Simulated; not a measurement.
# Be2C: a run for elastic constants

Aim: a sound run for elastic constants of Be2C. The structure is shown as the input types it.

Computed with an electronic-structure code (DFT, LDA, PAW with the program's default frozen-core files, scalar-relativistic; elastic constants from stresses of strained cells, unless a step's input says otherwise).

2 further runs of the same task are left out: 2 set aside as unsound or not needed.

## (1) The structure to begin with

Symmetry: Fm-3m, No. 225, cubic system. The conventional cell has a = 4.110 Å, b = 4.110 Å, c = 4.110 Å, α = 90.00°, β = 90.00°, γ = 90.00°. Around Be (site symmetry -43m) lie 4 C at 1.78 Å. Around C (site symmetry m-3m) lie 8 Be at 1.78 Å.

Structure file:

```
CELL_PARAMETERS angstrom
0.00000 2.05479 2.05479
2.05479 0.00000 2.05479
2.05479 2.05479 0.00000
ATOMIC_POSITIONS crystal
Be 0.25000 0.25000 0.25000
Be 0.75000 0.75000 0.75000
C 0.00000 0.00000 0.00000
```

## (2) The calculation

Contents of input.yaml:

```yaml
crystal:
  lattice:
    - [0.0, 2.05479217979, 2.05479217979]
    - [2.05479217979, 0.0, 2.05479217979]
    - [2.05479217979, 2.05479217979, 0.0]
  atoms:
    - { symbol: Be, position: [0.25, 0.25, 0.25] }
    - { symbol: Be, position: [0.75, 0.75, 0.75] }
    - { symbol: C, position: [0.0, 0.0, 0.0] }
kpoints:
  mp_grid: { grid: [10, 10, 10] }
scf:
  occupations: { method: fixed }
  max_iter: 3
hamiltonian:
  xc: lda
  pseudopotentials: { kind: paw }
elastic:
  mode: relaxed_ion
  stencil: two_point
  amplitude: 0.005
```

Run with:

```sh
$ dft run input.yaml --threads 2 --pin off --max-ram 5120MiB --backend cpu --events-out ev --progress --plain --runs-dir out
```

Q: Will this input give a usable result? If not, why, and what should change?

The SCF did not converge in 3 cycles. The density residual dr2 fell from 0.00187 to 5.7e-5 eV (threshold 1.0e-13) and was still falling. Nothing that it prints is a result.

Look at the input: scf.max_iter is 3. The cap on SCF cycles is too low for this system: the loop was cut off before the input and output densities agreed.

Fix: delete scf.max_iter (the default then holds).

Run times: of two timed runs behind this (inputs of 3 atoms; 1 unconverged or failed), the shorter lasted 0.43 s of wall time and the longer 6.3 s, on 2 threads of Arm Neoverse V1. The hosts were shared, so the times are rough. The program was a development build.
